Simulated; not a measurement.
# CuTe (zincblende): one cell, many starting occupations

Aim: start the open shells of CuTe (zincblende) from different occupation matrices at one fixed cell, and see in which states the SCF ends. Cell and atoms stay fixed. The cell was built by placing the elements on the sites of a structure type; the runs don't test whether it is the stable form.

Computed with an electronic-structure code (DFT PBE+U (U = 4 eV, J = 0.9 eV on Cu d), plane waves, PAW, unless a step's input says otherwise).

## 1. The starting structure

The structure is cubic, space group F-43m (No. 216). The conventional cell has a = 6.337 Å, b = 6.337 Å, c = 6.337 Å, α = 90.00°, β = 90.00°, γ = 90.00°. Around Cu (site symmetry -43m) lie 4 Te at 2.74 Å. Te (site symmetry -43m) has 4 Cu at 2.74 Å as nearest neighbours.

Coordinates:

```
CELL_PARAMETERS angstrom
0.00000 3.16856 3.16856
3.16856 0.00000 3.16856
3.16856 3.16856 0.00000
ATOMIC_POSITIONS crystal
Cu 0.00000 0.00000 0.00000
Te 0.25000 0.25000 0.25000
```

Magnetic order typed: ferromagnetic.

The runs: from atoms, symmetry kept, no search; natural orbitals of the symmetric run, filled by rank; random orbitals: single harmonics, first filling; random orbitals: fully mixed, first filling; random orbitals: drawn by pairs, first filling; from atoms, default search.

## 2. From atoms, symmetry kept, no search

input.yaml

```yaml
crystal:
  lattice:
    - [0.0, 3.16856006, 3.16856006]
    - [3.16856006, 0.0, 3.16856006]
    - [3.16856006, 3.16856006, 0.0]
  atoms:
    - { symbol: Cu, position: [0.0, 0.0, 0.0], spin: 1.0 }
    - { symbol: Te, position: [0.25, 0.25, 0.25] }
basis:
  ecutwfc: 420
  ecutrho_ratio: 4
kpoints:
  mp_grid: { grid: [5, 5, 5] }
hamiltonian:
  xc: pbe
  hubbard: { sites: [{ site: 0, l: d, u: 4.0, j: 0.9 }] }
scf:
  occupations: { method: gaussian, width: 0.05 }
  lower_state_search: "off"
  max_iter: 150
output:
  forces: true
  stress: true
  eigenvalues: true
  populations: true
  hubbard: { sites: [{ site: 0, l: d }] }
magnetization:
  spin_polarized: true
```

Started as:

```console
dft run input.yaml --threads 2 --pin off --max-ram 3072MiB --backend cpu --events-out ev --progress --plain --runs-dir out
```

Output, cut to the lines that bear on the results:

```text
Warning: RAYON_NUM_THREADS=2 ignored (pool sized by the plan → 2); use --threads N
Cu: projections on atomic orbitals take those of the free atom [Ne] 3s2 3p6 3d10 4s1, of charge +0.00 (hamiltonian.pseudopotentials.projection_atoms); the dataset's partial waves leave at most 2.0e-6 of an orbital's norm unspanned inside its sphere
Te: projections on atomic orbitals take those of the free atom [Kr] 4d10 5s2 5p4, of charge +0.00 (hamiltonian.pseudopotentials.projection_atoms); the dataset's partial waves leave at most 7.8e-6 of an orbital's norm unspanned inside its sphere
[...]
Pseudopotentials: kind: paw
Pseudopotential: Cu, paw, valence charge 19, recommended cutoff 420 eV (normal), Cu.paw
Pseudopotential: Te, paw, valence charge 16, recommended cutoff 420 eV (normal), Te.paw
Functional definition: PBE
[...]
Crystal: 2 atoms, lattice volume = 63.623 Å³
[...]
WARN: the starting moments were not kept: the SCF closed with an absolute magnetisation of 4.0e-6 μB, where they sum to 1 μB in size (1 site). That is at most 0.1 of that sum. Measured as dr2_m measures the in/out step, that magnetisation stands 1.6e-12 eV from none, at or under the [...]
       -6.897850       0.000000       0.000000
       -0.000000      -6.897850      -0.000000
        0.000000      -0.000000      -6.897850
  P = ⅓ Tr σ = -6.8978 GPa (-68.978 kbar)
--- Band table (eV; the first three rows and the last of 20) ---
[... band rows left out ...]
[...]
Occupation matrices written to <dir>
--- Löwdin populations: 2 sites ---
  site symbol       q [e]    m [muB]
     0     Cu     18.5419     0.0000
     1     Te     16.3213     0.0000
  spilling = 0.003908 (of n_electrons = 35.000000)
--- Occupation matrices: 1 shell (run DFT+U table (all-electron-ortho-atomic); ε = 4.93e-5) ---
  Cu0 d_3D: site group Td (-43m)
  Cu0 d_3D up     Tr n = 4.9046  λ = 0.972 0.972 0.972 0.994 0.994  [3× xz 0.33 (T2 1.00) T2(1.00) | 2× z2 0.50 (E 1.00) E(1.00)]
  Cu0 d_3D dn     Tr n = 4.9046  λ = 0.972 0.972 0.972 0.994 0.994  [3× xz 0.33 (T2 1.00) T2(1.00) | 2× z2 0.50 (E 1.00) E(1.00)]
  Tr n, λ and their labels are of the run-group-symmetrised matrices; stabiliser: 48 of 48 elements of G0×{1,Θ} (closed), max defect 1.4e-7 at τ = 1.0e-5
```

Wall time 2.1 s (2 threads of Intel Xeon 6975P-C (Granite Rapids), shared host); peak memory 0.39 GiB.

It ends with no gap, pressure -6.9 GPa, no moment over 0.05 μB in any sphere, largest force component 0.00 eV/Å, 24 symmetry operations imposed.

The shells' filling, with natural orbitals sorted by occupation:

| shell | channel | electrons | over 0.8 | 0.2 to 0.8 | under 0.2 |
| --- | --- | --- | --- | --- | --- |
| Cu 3d (atom 1) | up | 4.90 | 5 | 0 | 0 |
| Cu 3d (atom 1) | down | 4.90 | 5 | 0 | 0 |

## 3. Natural orbitals of the symmetric run, filled by rank

Edit input.yaml of step 2 so:

```diff
@@ -15,3 +15,21 @@
   xc: pbe
-  hubbard: { sites: [{ site: 0, l: d, u: 4.0, j: 0.9 }] }
+  hubbard:
+    sites:
+      - { site: 0, l: d, u: 4.0, j: 0.9, starting_ns: [{ spin: up, occupation_matrix: s0up }, { spin: down, occupation_matrix: s0down }] }
+    occupation_matrices:
+      s0up:
+        matrix:
+          - [0.97, 0.0, 0.0, 0.0, 0.0]
+          - [0.0, 0.97, 0.0, 0.0, 0.0]
+          - [0.0, 0.0, 0.97, 0.0, 0.0]
+          - [0.0, 0.0, 0.0, 0.97, 0.0]
+          - [0.0, 0.0, 0.0, 0.0, 0.97]
+      s0down:
+        matrix:
+          - [0.97, 0.0, 0.0, 0.0, 0.0]
+          - [0.0, 0.02, 0.0, 0.0, 0.0]
+          - [0.0, 0.0, 0.97, 0.0, 0.0]
+          - [0.0, 0.0, 0.0, 0.97, 0.0]
+          - [0.0, 0.0, 0.0, 0.0, 0.97]
+    ns_hold: { iters: 10 }
 scf:
@@ -26,2 +44,6 @@
   hubbard: { sites: [{ site: 0, l: d }] }
+  write_density: true
+  write_potential: true
+  elf: true
+  volumetric_format: npy
 magnetization:
```

The typed matrices put 0.97 on the chosen orbitals and 0.02 on the others, and are held for 10 cycles.

Started as:

```console
dft run input.yaml --threads 2 --pin off --max-ram 3072MiB --backend cpu --events-out ev --progress --plain --runs-dir out
```

Output, cut to the lines that bear on the results:

```text
Warning: crystal.symmetry: narrowed to the stabiliser of the occupation matrices — unitary ops 24 → 8; lowered by the specified shell (site 0, l: d); largest admitted image defect 8.9e-16, smallest excluded 9.5e-1 — at a splitting's scale: the group the occupation matrices' own texture admits
Warning: RAYON_NUM_THREADS=2 ignored (pool sized by the plan → 2); use --threads N
Cu: projections on atomic orbitals take those of the free atom [Ne] 3s2 3p6 3d10 4s1, of charge +0.00 (hamiltonian.pseudopotentials.projection_atoms); the dataset's partial waves leave at most 2.0e-6 of an orbital's norm unspanned inside its sphere
Te: projections on atomic orbitals take those of the free atom [Kr] 4d10 5s2 5p4, of charge +0.00 (hamiltonian.pseudopotentials.projection_atoms); the dataset's partial waves leave at most 7.8e-6 of an orbital's norm unspanned inside its sphere
[...]
WARN: the starting moments were not kept: the SCF closed with an absolute magnetisation of 1.5e-5 μB, where they sum to 1 μB in size (1 site). That is at most 0.1 of that sum. Measured as dr2_m measures the in/out step, that magnetisation stands 3.4e-11 eV from none, at or under the [...]
WARN: hamiltonian.hubbard: on 1 of 2 specified blocks the occupation matrix of this SCF's result fails the test of the specified filling. At site 0 ↓ (sites count from 0 in the list of atoms of the cell that this SCF solves) the least filled combination of the orbitals specified full has [...]
Occupation matrices written to <dir>
--- Löwdin populations: 2 sites ---
  site symbol       q [e]    m [muB]
     0     Cu     18.5419     0.0000
     1     Te     16.3213     0.0000
  spilling = 0.003908 (of n_electrons = 35.000000)
--- Occupation matrices: 1 shell (run DFT+U table (all-electron-ortho-atomic); ε = 8.30e-5) ---
  Cu0 d_3D: site group Td (-43m)
  Cu0 d_3D up     Tr n = 4.9046  λ = 0.972 0.972 0.972 0.994 0.994  [3× xz 0.33 (T2 1.00) T2(1.00) | 2× z2 0.50 (E 1.00) E(1.00)]
  Cu0 d_3D dn     Tr n = 4.9046  λ = 0.972 0.972 0.972 0.994 0.994  [3× xz 0.33 (T2 1.00) T2(1.00) | 2× z2 0.50 (E 1.00) E(1.00)]
  specified occupation → Cu0 d_3D up: matrix, ‖Δ‖_F = 0.0338, Tr Δ = -0.0546, displaced = 0.0273, d_λ = 0.0338; orbital distance = 0.0000
  specified occupation → Cu0 d_3D dn: matrix, ‖Δ‖_F = 0.9530, Tr Δ = -1.0046, displaced = 0.5023, d_λ = 0.9530; orbital distance = 0.8165
  Tr n, λ and their labels are of the run-group-symmetrised matrices; stabiliser: 48 of 48 elements of G0×{1,Θ} (closed), max defect 1.4e-6 at τ = 1.8e-5
```

Wall time 4.8 s (2 threads of Intel Xeon 6975P-C (Granite Rapids), shared host); peak memory 0.42 GiB.

It ends with no gap, pressure -6.9 GPa, no moment over 0.05 μB in any sphere, largest force component 0.00 eV/Å, 8 symmetry operations imposed. The program reports that the typed filling wasn't kept.

How the shells are filled (orbitals counted by the eigenvalues of the occupation matrices):

```
         shell  channel  electrons  over 0.8  0.2 to 0.8  under 0.2
Cu 3d (atom 1)       up       4.90         5           0          0
Cu 3d (atom 1)     down       4.90         5           0          0
```

The maps below are laid out on this run's own conventional cell (a, b, c = 6.337, 6.337, 6.337 Å).

Density in a lattice plane of the grid's cell (edges 6.34 and 6.34 Å, at 0.000 of the third edge), which holds Cu.

Ten even steps from ' ' (0.01 e/Å³) to '@' (70.38 e/Å³):
```
==::                                          ::
                                                
                                                
                                                
                                                
                                                
                                                
                                                
                      ::==::                    
                    ..++@@++..                  
                      ::==::                    
                                                
                                                
                                                
                                                
                                                
                                                
                                                
==::                                          ::
@@++..                                      ..++
```
Columns run along the first of these edges and rows up along the second, over one cell in 24 and 20 even steps from the bottom left corner. Atoms in the plane (fractional): Cu at (0.00, 0.00), Cu at (0.50, 0.50).

ELF in the same plane.

Ten even steps from '0' (0.01) to '9' (0.93):
```
752111110000000001111125
221112221100000112221112
111123433210001233432111
112234544211011344543221
112345554321112345554321
011244543221112234544211
001233432111111123433210
000112221112221112221100
000001111125752111110000
000001111138983111110000
000001111125752111110000
000112221112221112221100
001233432111111123433210
011344543221112234544211
112345554321112345554321
112234544211011244543221
111123433210001233432111
221112221100000112221112
752111110000000001111125
983111110000000001111138
```
Columns run along the first of these edges and rows up along the second, over one cell in 24 and 20 even steps from the bottom left corner. Atoms in the plane (fractional): Cu at (0.00, 0.00), Cu at (0.50, 0.50).

Both are smooth fields of the valence electrons: close to the nuclei they are not physical.

Outside the cores ELF peaks at 0.64 beside Te, off the lines to its neighbours, 1.3 Å from Te.

ELF in the plane through atom 1 (Cu) and two of its nearest Te neighbours, 7.2 Å on a side, that atom in the middle and its first bond to the right.

Ten even steps from '0' (0.01) to '9' (0.93):
```
1111356655566521000001111
2211466532355641000000000
8521465200035652000000000
8521465200035652000000000
2211466432346641000001110
1111356655666531012344443
1111134566532211235666666
0000001222111111356554456
0000000111235321365410135
0000000111369631365300014
0000000111235321365410135
1000000111111111356554556
4210000011111111245666665
6520000001111100012343211
6641000000000000000111122
5652000000000000000111258
5642000000000000000111258
6641000011110000000111122
6421012445543100000011111
```
Atoms in the plane (Å from the middle): Te (-0.9, 2.6), Cu (0.0, 0.0), Te (2.7, 0.0).

## 4. Random orbitals: single harmonics, first filling

Edit input.yaml of step 3 so:

```diff
@@ -29,7 +29,7 @@
           - [0.97, 0.0, 0.0, 0.0, 0.0]
-          - [0.0, 0.02, 0.0, 0.0, 0.0]
+          - [0.0, 0.97, 0.0, 0.0, 0.0]
           - [0.0, 0.0, 0.97, 0.0, 0.0]
-          - [0.0, 0.0, 0.0, 0.97, 0.0]
+          - [0.0, 0.0, 0.0, 0.02, 0.0]
           - [0.0, 0.0, 0.0, 0.0, 0.97]
-    ns_hold: { iters: 10 }
+    ns_hold: { iters: 12 }
 scf:
```

The typed matrices put 0.97 on the chosen orbitals and 0.02 on the others, and are held for 12 cycles.

Started as:

```console
dft run input.yaml --threads 2 --pin off --max-ram 3072MiB --backend cpu --events-out ev --progress --plain --runs-dir out
```

Output, cut to the lines that bear on the results:

```text
Warning: crystal.symmetry: narrowed to the stabiliser of the occupation matrices — unitary ops 24 → 8; lowered by the specified shell (site 0, l: d); largest admitted image defect 8.9e-16, smallest excluded 7.1e-1 — at a splitting's scale: the group the occupation matrices' own texture admits
Warning: RAYON_NUM_THREADS=2 ignored (pool sized by the plan → 2); use --threads N
Cu: projections on atomic orbitals take those of the free atom [Ne] 3s2 3p6 3d10 4s1, of charge +0.00 (hamiltonian.pseudopotentials.projection_atoms); the dataset's partial waves leave at most 2.0e-6 of an orbital's norm unspanned inside its sphere
Te: projections on atomic orbitals take those of the free atom [Kr] 4d10 5s2 5p4, of charge +0.00 (hamiltonian.pseudopotentials.projection_atoms); the dataset's partial waves leave at most 7.8e-6 of an orbital's norm unspanned inside its sphere
[...]
WARN: the starting moments were not kept: the SCF closed with an absolute magnetisation of 1.5e-5 μB, where they sum to 1 μB in size (1 site). That is at most 0.1 of that sum. Measured as dr2_m measures the in/out step, that magnetisation stands 3.4e-11 eV from none, at or under the [...]
WARN: hamiltonian.hubbard: on 1 of 2 specified blocks the occupation matrix of this SCF's result fails the test of the specified filling. At site 0 ↓ (sites count from 0 in the list of atoms of the cell that this SCF solves) the least filled combination of the orbitals specified full has [...]
Occupation matrices written to <dir>
--- Löwdin populations: 2 sites ---
  site symbol       q [e]    m [muB]
     0     Cu     18.5419     0.0000
     1     Te     16.3213     0.0000
  spilling = 0.003908 (of n_electrons = 35.000000)
--- Occupation matrices: 1 shell (run DFT+U table (all-electron-ortho-atomic); ε = 1.14e-4) ---
  Cu0 d_3D: site group Td (-43m)
  Cu0 d_3D up     Tr n = 4.9046  λ = 0.972 0.972 0.972 0.994 0.994  [3× xz 0.33 (T2 1.00) T2(1.00) | 2× z2 0.50 (E 1.00) E(1.00)]
  Cu0 d_3D dn     Tr n = 4.9046  λ = 0.972 0.972 0.972 0.994 0.994  [3× xz 0.33 (T2 1.00) T2(1.00) | 2× z2 0.50 (E 1.00) E(1.00)]
  specified occupation → Cu0 d_3D up: matrix, ‖Δ‖_F = 0.0338, Tr Δ = -0.0546, displaced = 0.0273, d_λ = 0.0338; orbital distance = 0.0000
  specified occupation → Cu0 d_3D dn: matrix, ‖Δ‖_F = 0.9740, Tr Δ = -1.0046, displaced = 0.5023, d_λ = 0.9530; orbital distance = 1.1547
  Tr n, λ and their labels are of the run-group-symmetrised matrices; stabiliser: 48 of 48 elements of G0×{1,Θ} (closed), max defect 1.4e-6 at τ = 2.4e-5
```

Wall time 4.5 s (2 threads of Intel Xeon 6975P-C (Granite Rapids), shared host); peak memory 0.42 GiB.

Result: no gap, pressure -6.9 GPa, no moment over 0.05 μB in any sphere, largest force component 0.00 eV/Å, 8 symmetry operations imposed. The program reports that the typed filling wasn't kept.

How the shells are filled (orbitals counted by the eigenvalues of the occupation matrices):

```csv
shell,channel,electrons,over 0.8,0.2 to 0.8,under 0.2
Cu 3d (atom 1),up,4.90,5,0,0
Cu 3d (atom 1),down,4.90,5,0,0
```

The maps below are laid out on this run's own conventional cell (a, b, c = 6.337, 6.337, 6.337 Å).

Density in a lattice plane of the grid's cell (edges 6.34 and 6.34 Å, at 0.000 of the third edge), which holds Cu.

Ten even steps from '0' (0.01 e/Å³) to '9' (70.38 e/Å³):
```
420000000000000000000002
000000000000000000000000
000000000000000000000000
000000000000000000000000
000000000000000000000000
000000000000000000000000
000000000000000000000000
000000000000000000000000
000000000002420000000000
000000000015951000000000
000000000002420000000000
000000000000000000000000
000000000000000000000000
000000000000000000000000
000000000000000000000000
000000000000000000000000
000000000000000000000000
000000000000000000000000
420000000000000000000002
951000000000000000000015
```
Columns run along the first of these edges and rows up along the second, over one cell in 24 and 20 even steps from the bottom left corner. Atoms in the plane (fractional): Cu at (0.00, 0.00), Cu at (0.50, 0.50).

ELF in the same plane.

Ten even steps from ' ' (0.01) to '@' (0.93):
```
##++::..........                  ..........::++
::::......::::::....          ....::::::......::
........::--==----::..      ..::----==--::......
....::::--==++====::....  ....--====++==--::::..
....::--==++++++==--::......::--==++++++==--::..
  ....::====++==--::::......::::--==++====::....
    ..::----==--::..............::--==----::..  
      ....::::::......::::::......::::::....    
          ..........::++##++::..........        
          ..........--%%@@%%--..........        
          ..........::++##++::..........        
      ....::::::......::::::......::::::....    
    ..::----==--::..............::--==----::..  
  ....--====++==--::::......::::--==++====::....
....::--==++++++==--::......::--==++++++==--::..
....::::--==++====::....  ....::====++==--::::..
........::--==----::..      ..::----==--::......
::::......::::::....          ....::::::......::
##++::..........                  ..........::++
@@%%--..........                  ..........--%%
```
Columns run along the first of these edges and rows up along the second, over one cell in 24 and 20 even steps from the bottom left corner. Atoms in the plane (fractional): Cu at (0.00, 0.00), Cu at (0.50, 0.50).

Both are smooth fields of the valence electrons: close to the nuclei they are not physical.

Maxima of ELF outside the ion cores: 0.64 beside Te, off the lines to its neighbours, 1.3 Å from Te.

ELF in the plane through atom 1 (Cu) and two of its nearest Te neighbours, 7.2 Å on a side, that atom in the middle and its first bond to the right.

Ten even steps from ' ' (0.01) to '@' (0.93):
```
........--++****++++++****++::..          ........
::::....==****++--::--++++**==..                  
%%++::..==**++::      --++**++::                  
%%++::..==**++::      --++**++::                  
::::....==****==--::--==****==..          ......  
........--++****++++******++--..  ..::--========--
..........--==++****++--::::....::--++************
            ..::::::............--++**++++====++**
              ......::--++--::..--**++==..  ..--++
              ......--**@@**--..--**++--      ..==
              ......::--++--::..--**++==..  ..--++
..            ..................--++**++++==++++**
==::..          ................::==++**********++
**++::            ..........      ..::--==--::....
****==..                              ........::::
++**++::                              ......::++%%
++**==::                              ......::++%%
****==..        ........              ........::::
**==::..  ..::====++++==--..            ..........
```
Atoms in the plane (Å from the middle): Te (-0.9, 2.6), Cu (0.0, 0.0), Te (2.7, 0.0).

(Part 1 of 2 ends here.)
